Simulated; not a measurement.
Elastic constants of YSb: input and output

Level of theory: DFT PBE+D3(BJ), scalar-relativistic, plane waves, PAW.

Launched with:
```bash
dft run input.yaml --threads 1 --pin off --max-ram 2560MiB --backend cpu --events-out ev --progress --plain --runs-dir out
```

Input (bare energies are in eV):
```yaml
crystal:
  lattice:
    - [0.0, 3.0642, 3.0642]
    - [3.0642, 0.0, 3.0642]
    - [3.0642, 3.0642, 0.0]
  atoms:
    - { symbol: "Y", position: [0.0, 0.0, 0.0] }
    - { symbol: Sb, position: [0.5, 0.5, 0.5] }
basis:
  ecutwfc: 420
kpoints:
  mp_grid: { grid: [12, 12, 12] }
hamiltonian:
  xc: pbe
  dispersion: d3bj
scf:
  occupations: { method: fermi_dirac, width: 0.15 }
output:
  forces: true
  stress: true
  eigenvalues: true
elastic:
  mode: relaxed_ion
  amplitude: 0.005
```

From the output:
```
--- Elastic constants: 2 strain directions × 4 members + reference (group order 48) ---
  dense FFT box of the reference and of every strained cell: 30×30×30
  strains applied: 11, 23; error gains: componentwise 1.00 (the most a stress slope's error grows in a printed constant), spectral 1.73 (1 for all six strains in a standard setting)
  pairwise dispersion correction: d3bj (s6 = 1.0, s8 = 0.7875, a1 = 0.4289, a2_bohr = 4.4407), with the weights of each atom's references fixed at the reference crystal's, and the forces and stress that the weights' published response gives ...
  C = ∂σ_k/∂η_j (tension-positive GPa; Voigt order 11 22 33 23 13 12):
       164.084     14.771     14.771     -0.000     -0.000     -0.000
        14.771    164.084     14.771      0.000     -0.000     -0.000
        14.771     14.771    164.084     -0.000     -0.000      0.000
         0.000      0.000      0.000     22.462      0.000     -0.000
        -0.000      0.000      0.000     -0.000     22.462     -0.000
         0.000     -0.000      0.000     -0.000     -0.000     22.462
  reference stress σ⁰ (GPa):      0.135      0.135      0.135     -0.000      0.000      0.000
  C* (energy form; C + prestress term) asymmetry max|C*_kj − C*_jk| = 1.066e-14 GPa — a small one proves nothing (zero by symmetry where the batch's group is 432, −43m or m−3m); a large one is finite-difference/SCF noise where every solve ...
  moduli (Voigt/Reuss/Hill, GPa): K = 64.54/64.54/64.54   G = 43.34/31.18/37.26   E = 93.74   ν = 0.258
  mechanically stable: yes (min eigenvalue of sym C = 22.46 GPa)
  strain η (Voigt 11):  stress-route row diagonal C_11 = 164.08 GPa, energy-path curvature d²(F+E_count+ΔE)/dδ²/Ω₀ = 164.09 GPa
    cells at ±δ against ±2δ: C11 164.16 and 164.41 GPa, apart by 0.15 % of the column's largest entry
         δ    σ_11 (GPa) F (eV) n_scf n_hpsi n_pw
    -1.000e-2      -1.6086      -10336.3931923      10   63911   1130   relax 0 steps, max|allowed force component| 6.41e-30 eV/Å
    -5.000e-3      -0.7109      -10336.3952672       3   41584   1131   relax 0 steps, max|allowed force component| 2.56e-29 eV/Å
     5.000e-3       0.9307      -10336.3948118       3   40984   1158   relax 0 steps, max|allowed force component| 5.52e-30 eV/Å
     1.000e-2       1.6796      -10336.3924630       8   52297   1158   relax 0 steps, max|allowed force component| 3.65e-30 eV/Å
  strain η (Voigt 23):  stress-route row diagonal C_44 = 22.46 GPa, energy-path curvature d²(F+E_count+ΔE)/dδ²/Ω₀ = 22.40 GPa
    cells at ±δ against ±2δ: C44 22.46 and 22.46 GPa, apart by 0.00 % of the column's largest entry
         δ    σ_23 (GPa) F (eV) n_scf n_hpsi n_pw
    -1.000e-2      -0.2246      -10336.3953733       8   98918   1141   relax 0 steps, max|allowed force component| 1.19e-28 eV/Å
    -5.000e-3      -0.1123      -10336.3956755       4   70757   1139   relax 0 steps, max|allowed force component| 4.93e-32 eV/Å
     5.000e-3       0.1123      -10336.3956755       4   69623   1139   relax 0 steps, max|allowed force component| 1.26e-29 eV/Å
     1.000e-2       0.2246      -10336.3953733       7   84148   1141   relax 0 steps, max|allowed force component| 1.51e-28 eV/Å
```

It took 3.4 min on 1 thread of Intel(R) Xeon(R) Processor @ 2.50GHz (Skylake/Cascade Lake), with other jobs on the host, peak memory 0.58 GiB.

The cell is the ideal cubic rocksalt prototype; whether it is the stable structure of this composition wasn't checked. In a metal, frequencies and elastic constants depend on the k mesh and the smearing, soft modes and shear constants most.